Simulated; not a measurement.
**CsH — core-level photoemission**

Cell: an entry of the Crystallography Open Database (COD), ions relaxed with PBE at fixed cell, repeated to a supercell; a hole's nearest image is 9.0 Å away.

Space group Fm-3m (No. 225); a = 6.3760 Å.

```csv
site,Wyckoff,site symmetry,x,y,z
Cs1,4a,m-3m,0.0000,0.0000,0.0000
H9,4b,m-3m,0.5000,0.5000,0.5000
```

One atom of each set is listed; the run and its k-mesh use a cell of 16 atoms with edges of 9.02, 9.02, 9.02 Å.

Level of theory: DFT, PBE, plane waves and PAW, scalar-relativistic, 420 eV cutoff, Γ-centred 3×3×3 k-points, fixed occupations.

Each value is a total-energy difference between the cell with one core hole and the ground state (ΔSCF), counted from the top of the valence band. The valence electrons get no spin in the cell with the hole, so they can't polarise against the unpaired core electron; that puts absolute values high, by some tenths of an eV and in some cases by about 1 eV. The periodic images are corrected with the calculated ε∞ = 3.06.

(1) Give the Cs 3d lines of each distinct site.

The program doubts some values: the cell is too small to check the potential alignment. Absolute PBE values can be off by an eV or more, and the 3d and 4f lines of heavy atoms by several eV. Multiplets, satellites and widths aren't calculated.

Hardware: 1 thread of Intel Xeon Platinum 8375C CPU @ 2.90GHz (Ice Lake) (x86_64; 2 cores open to the job, memory cap 2.5 GiB, no GPU), a shared host with a load of 0.1 a core. Wall time 18 s, CPU time 18 s, peak memory 0.81 GiB.

Answers

(1) 

```
 line  atom    first shell  E_B (eV)  j = l + ½ / j = l − ½ (eV)
Cs 3d     1  6 H at 3.19 Å     724.7               719.1 / 733.0
```

For p, d and f shells E_B is the weighted mean of the two lines, whose splitting comes from the free atom's Dirac orbitals.
